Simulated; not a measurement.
# Ti3Re: from a trial structure to a relaxed crystal

Method: DFT r2SCAN, scalar-relativistic, plane waves, PAW. Cutoff 500 eV, Γ-centred k mesh, Gaussian smearing, no spin polarisation in the final step.

Ti3Re was placed on the Li3N structure type (P6/mmm, No. 191), with Re in place of N, Ti in place of Li, at a guessed volume.

```
Ti Re
1.0
     4.04854    0.00000    0.00000
    -2.02427    3.50614    0.00000
     0.00000    0.00000    4.27281
Ti Re
3 1
Direct
  0.00000 0.00000 0.50000
  0.33333 0.66667 0.00000
  0.66667 0.33333 0.00000
  0.00000 0.00000 0.00000
```

Cell and atoms relax at zero pressure; the relaxation can't lower the symmetry of the start. After a coarse first stage the cell is made exact in the group found at 0.06 Å.

Energies over the elements count from the elements' standard structures at the same level, with no empirical corrections.

Task: What does it relax into?

Result: It keeps P6/mmm (No. 191). The result has the Li3N structure. Conventional cell: a = 4.591 Å, c = 4.727 Å. Around Ti on Wyckoff site b (1 atom of the primitive cell) lie 2 Re at 2.36 Å; Ti on Wyckoff site c (2 atoms of the primitive cell) has 3 Re at 2.65 Å and 3 Ti at 2.65 Å; around Re lie 2 Ti at 2.36 Å and 6 Ti at 2.65 Å.

Space group P6/mmm (No. 191). a = 4.591 Å, b = 4.591 Å, c = 4.727 Å, α = 90.00°, β = 90.00°, γ = 120.00°
| atom | site | symmetry | x | y | z |
| --- | --- | --- | --- | --- | --- |
| Ti | 1b | 6/mmm | 0.0000 | 0.0000 | 0.5000 |
| Ti | 2c | -6m2 | 0.3333 | 0.6667 | 0.0000 |
| Re | 1a | 6/mmm | 0.0000 | 0.0000 | 0.0000 |

Task: What are its volume, energy, density and gap?

Result: The volume per atom is 21.57 Å³, the density is 6.35 g/cm³ and the energy over the elements is 0.62 eV/atom. The gap on the 12×12×10 mesh is 0 eV (a metal).

The final run used a 12×12×10 mesh on its 4-atom cell and 0.10 eV smearing. The k mesh leaves about 4 meV/atom of noise in metals. Spin–orbit coupling is left out. Symmetry constrained the relaxation, so the result can be a saddle point. The steps took of the order of 3 core-minutes in all.